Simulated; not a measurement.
Computed with an electronic-structure code, DFT PBE, scalar-relativistic, plane waves, PAW. Settings: cutoff 420 eV, Γ-centred meshes spaced at most about 0.3 Å⁻¹, and about 0.25 Å⁻¹ or finer for metals (2π included), Gaussian smearing. No spin polarisation.

Each guess is relaxed in cell and atoms at zero pressure, on a coarse mesh first where it starts far from rest and then on a converged one. The steps can't lower the symmetry of the start, but it can rise. Energies are static (0 K, no zero-point motion).

Two unrelaxed guesses for Al3Cu2:

A.

Space group P-6m2 (No. 187). a = 2.763 Å, b = 2.763 Å, c = 21.901 Å, α = 90.00°, β = 90.00°, γ = 120.00°
| atom | site | symmetry | x | y | z |
| --- | --- | --- | --- | --- | --- |
| Al | 2h | 3m. | 0.3333 | 0.6667 | 0.7000 |
| Al | 2h | 3m. | 0.3333 | 0.6667 | 0.9000 |
| Al | 1d | -6m2 | 0.3333 | 0.6667 | 0.5000 |
| Al | 1a | -6m2 | 0.0000 | 0.0000 | 0.0000 |
| Cu | 2g | 3m. | 0.0000 | 0.0000 | 0.6000 |
| Cu | 2g | 3m. | 0.0000 | 0.0000 | 0.8000 |

B.

Space group P-6m2 (No. 187). a = 2.726 Å, b = 2.726 Å, c = 22.510 Å, α = 90.00°, β = 90.00°, γ = 120.00°
```
atom  site  symmetry       x       y       z
  Al    2g       3m. 0.0000  0.0000  0.9000
  Al    2g       3m. 0.0000  0.0000  0.3000
  Al    2h       3m. 0.3333  0.6667  0.4000
  Cu    1b      -6m2  0.0000  0.0000  0.5000
  Cu    1c      -6m2  0.3333  0.6667  0.0000
  Cu    2h       3m. 0.3333  0.6667  0.2000
```

**Question.** Which guess leads to the lower structure, and by how much?

**Answer.** A ends lower, by 23 meV/atom. A: P-6m2 at 14.5 Å³/atom → P-6m2 at 14.3 Å³/atom; B: P-6m2 at 14.5 Å³/atom → P-6m2 at 14.4 Å³/atom. Counting all near atoms (those within 1.25 times the shortest distance at each site), the end of A and the end of B both have Al 12, Cu 12. End of A. Conventional cell: a = 2.791 Å, c = 21.229 Å. Around Al on a site of symmetry 3m lie 6 Cu at 2.59–2.60 Å and 6 Al at 2.79 Å; around Al on a second site of symmetry 3m lie 3 Cu at 2.64 Å and 9 Al at 2.79–2.91 Å; Cu on its first site has 6 Al at 2.59–2.60 Å and 6 Cu at 2.79 Å; 3 more sites not described. End of B. Conventional cell: a = 2.814 Å, c = 20.966 Å. Around Al on its first site lie 6 Cu at 2.59–2.60 Å and 6 Al at 2.81 Å; Al on its second site is surrounded by 3 Cu at 2.62 Å and 9 Al at 2.81–2.85 Å; around Cu on a site of symmetry -6m2 lie 6 Al at 2.61 Å and 6 Cu at 2.81 Å; 3 more sites not described.

Ends held by symmetry can be saddle points. Neither end is the lowest form computed: that has space group P-3m1 (No. 164), is reached from a Materials Project cell and lies 77 meV/atom below the better end. For metals, differences of a few meV/atom aren't resolved. Some candidate types were left out of the draw beforehand, so a known form may be missing.
